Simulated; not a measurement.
# RaF2 (fluorite): zero-pressure volume and bulk modulus with RPBE + D4

An exercise on one series of results from a longer session: the logs are not shown, and one member is left open.

Method: DFT RPBE + D4, scalar-relativistic, plane waves, PAW.

1 further run of the same task is left out (it didn't finish).

## The starting structure

The structure is cubic, space group Fm-3m (No. 225). The conventional cell has a = 6.368 Å, b = 6.368 Å, c = 6.368 Å, α = 90.00°, β = 90.00°, γ = 90.00°. Ra (site symmetry m-3m) has 8 F at 2.76 Å as nearest neighbours. Around F (site symmetry -43m) lie 4 Ra at 2.76 Å.

As a file:

```cif
data_structure
_symmetry_space_group_name_H-M 'P 1'
_symmetry_Int_Tables_number 1
_cell_length_a 4.5029
_cell_length_b 4.5029
_cell_length_c 4.5029
_cell_angle_alpha 60.000
_cell_angle_beta 60.000
_cell_angle_gamma 60.000
_cell_volume 64.56
loop_
_atom_site_label
_atom_site_type_symbol
_atom_site_fract_x
_atom_site_fract_y
_atom_site_fract_z
_atom_site_occupancy
Ra1 Ra 0.00000 0.00000 0.00000 1
F1 F 0.25000 0.25000 0.25000 1
F2 F 0.75000 0.75000 0.75000 1
```

At PBE, an earlier run found 1.87 GPa for this cell of 21.519 Å³/atom (6×6×6 mesh), gap on the mesh 6.09 eV.

Set-up of the first run:

Contents of input.yaml:

```yaml
crystal:
  lattice:
    - [0.0, 3.1840005424, 3.1840005424]
    - [3.1840005424, 0.0, 3.1840005424]
    - [3.1840005424, 3.1840005424, 0.0]
  atoms:
    - { symbol: Ra, position: [0.0, 0.0, 0.0] }
    - { symbol: F, position: [0.25, 0.25, 0.25] }
    - { symbol: F, position: [0.75, 0.75, 0.75] }
basis:
  ecutwfc: 600
  ecutrho_ratio: 5
kpoints:
  mp_grid: { grid: [6, 6, 6] }
hamiltonian:
  xc: rpbe
  dispersion: d4
scf:
  occupations: { method: gaussian, width: 0.05 }
output:
  forces: true
  stress: true
  eigenvalues: true
```

Launch:

```sh
dft run input.yaml --threads 4 --pin off --max-ram 6144MiB --backend cpu --events-out ev --progress --plain --runs-dir out
```

Steps of the session up to this table: At the given cell; Stepping to 21.905 Å³/atom; Stepping to 22.680 Å³/atom; Volume × 0.98 of the new zero; Volume × 1.02 of the new zero; Volume × 0.96 of the new zero; Volume × 1.04 of the new zero.

One of the session's tables, all rows but one given; the rest of the session is left out.

It belongs to the step «Energy and pressure against volume». 

```
volume (Å³/atom)  energy (meV/atom)  pressure (GPa)
          21.773               5.55            2.03
          22.226               1.34            0.96
          22.680               0.00            0.00
          23.133                  ?               ?
          23.587               4.72           -1.61
```

Estimate the missing values for volume (Å³/atom) = 23.133.

Worked estimate for «energy (meV/atom)». A straight line through the neighbours (22.680, 0.00) and (23.587, 4.72) gives 0.00 + (4.72 − 0.00) × (23.133 − 22.680) / (23.587 − 22.680) = 2.36; a parabola fitted to 3 rows on both sides gives 1.13.

The run gave: energy (meV/atom): 1.22; pressure (GPa): -0.85. In «energy (meV/atom)» the line misses by +1.14 and the parabola by -0.09.

Cost: 8 of the runs behind this (inputs of 3 atoms) took 0.88 to 0.98 s of wall time each (median 0.96 s), on 4 threads of Arm Neoverse V2. For example: PBE single point, 0.88 s. The hosts were shared with other jobs. The program was a development build.
